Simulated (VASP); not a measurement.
# SnSe₂: relaxation of the cell

SnSe₂, P-3m1 (no. 164), 3 atoms in the cell. PBE; PAW potentials Sn_d, Se (PBE set).

The cell is changed on purpose: volume scaled by 1.03.

What the run is for: cell; Relaxation passes: 3.

## Input

INCAR.step1:
```
SYSTEM = SnSe2
ALGO     = Normal         ! electronic algorithm
EDIFF    = 1E-7           ! SCF threshold, eV
EDIFFG   = -0.002         ! ionic threshold
EFERMI   = MIDGAP       
ENCUT    = 620            ! plane-wave cutoff, eV
GGA      = PE             ! functional
GGA_COMPAT= .FALSE.      
IBRION   = 2              ! ionic algorithm
ISIF     = 3              ! what is computed and relaxed
ISMEAR   = 0              ! smearing method
LASPH    = .TRUE.         ! aspherical terms in the spheres
LCHARG   = .FALSE.        ! write CHGCAR
LREAL    = .FALSE.        ! projectors in reciprocal space
LWAVE    = .FALSE.        ! write WAVECAR
NELM     = 120            ! most SCF steps
NELMIN   = 4            
NSW      = 80             ! ionic steps
POTIM    = 0.5            ! step
PREC     = Accurate       ! precision mode
SIGMA    = 0.03           ! smearing width, eV
```

INCAR.step4, as INCAR.step1 but for:
```
- EDIFFG = -0.002
- IBRION = 2
- ISIF = 3
- NELMIN = 4
- NSW = 80
- POTIM = 0.5
+ ISIF = 2
```

KPOINTS:
```
Automatic mesh
0
Gamma
  8 8 5
  0 0 0
```

POSCAR.step1:
```
SnSe2
1.0
    3.8487351274      0.0000000000      0.0000000000
   -1.9243675637      3.3331023927      0.0000000000
    0.0000000000      0.0000000000      6.1967564265
Sn Se
1 2
Direct
    0.0000000000      0.0000000000      0.0000000000
    0.6666666667      0.3333333333      0.7510000000
    0.3333333333      0.6666666667      0.2490000000
```

Commands (each step's output is kept before the next begins):
```
cat potpaw_PBE.64/Sn_d/POTCAR potpaw_PBE.64/Se/POTCAR > POTCAR
cp INCAR.step1 INCAR
cp POSCAR.step1 POSCAR
mpirun -np 1 vasp_std > vasp.out
cp CONTCAR POSCAR
mpirun -np 1 vasp_std > vasp.out
cp CONTCAR POSCAR
mpirun -np 1 vasp_std > vasp.out
cp CONTCAR POSCAR
cp INCAR.step4 INCAR
mpirun -np 1 vasp_std > vasp.out
```

## Result

- Volume (A^3): 91.030
- Pressure left (GPa): 0.00
- Ionic steps: 61
- SCF steps in all: 437

Ionic steps, some left out, the passes one after another, each with its plane waves set up anew:

| Energy (eV) | Largest force (eV/A) | Volume (A^3/atom) | Pressure (GPa) | SCF steps |
|---|---|---|---|---|
| -11.81098 | 0.5166 | 26.4978 | 3.35 | 14 |
| -11.85649 | 0.0422 | 27.7216 | -0.04 | 9 |
| -11.85802 | 0.0535 | 27.6992 | 0.06 | 7 |
| -11.86086 | 0.1041 | 27.8287 | 0.11 | 8 |
| -11.86832 | 0.1129 | 28.9722 | -0.36 | 10 |
| -11.87003 | 0.1000 | 29.8345 | -0.53 | 10 |
| -11.87192 | 0.0056 | 29.8796 | -0.05 | 8 |
| -11.87196 | 0.0084 | 29.8860 | 0.02 | 5 |
| -11.87201 | 0.0006 | 29.9125 | 0.02 | 6 |
| -11.87202 | 0.0045 | 29.9304 | 0.02 | 7 |
| -11.87300 | 0.0037 | 30.1761 | 0.03 | 6 |
| -11.87300 | 0.0033 | 30.1955 | 0.02 | 7 |
| -11.87301 | 0.0025 | 30.2343 | 0.02 | 7 |
| -11.87302 | 0.0005 | 30.3120 | 0.02 | 8 |
| -11.87301 | 0.0037 | 30.4675 | 0.01 | 9 |
| -11.87302 | 0.0009 | 30.3577 | 0.01 | 8 |
| -11.87302 | 0.0005 | 30.3406 | 0.02 | 7 |
| -11.87303 | 0.0022 | 30.3439 | -0.00 | 6 |
| -11.87303 | 0.0018 | 30.3435 | -0.00 | 4 |
| -11.87304 | 0.0018 | 30.3435 | -0.00 | 15 |

The volume after each pass is 30.1085, 30.3435, 30.3435 A^3/atom.

Limits: The layers (or molecules) are held by dispersion, which PBE lacks or has only in part, so their distance isn't the crystal's.

VASP 6.6.1 took 1110 s on 1 core (Intel Xeon Platinum 8559C (Emerald Rapids)), a shared host.
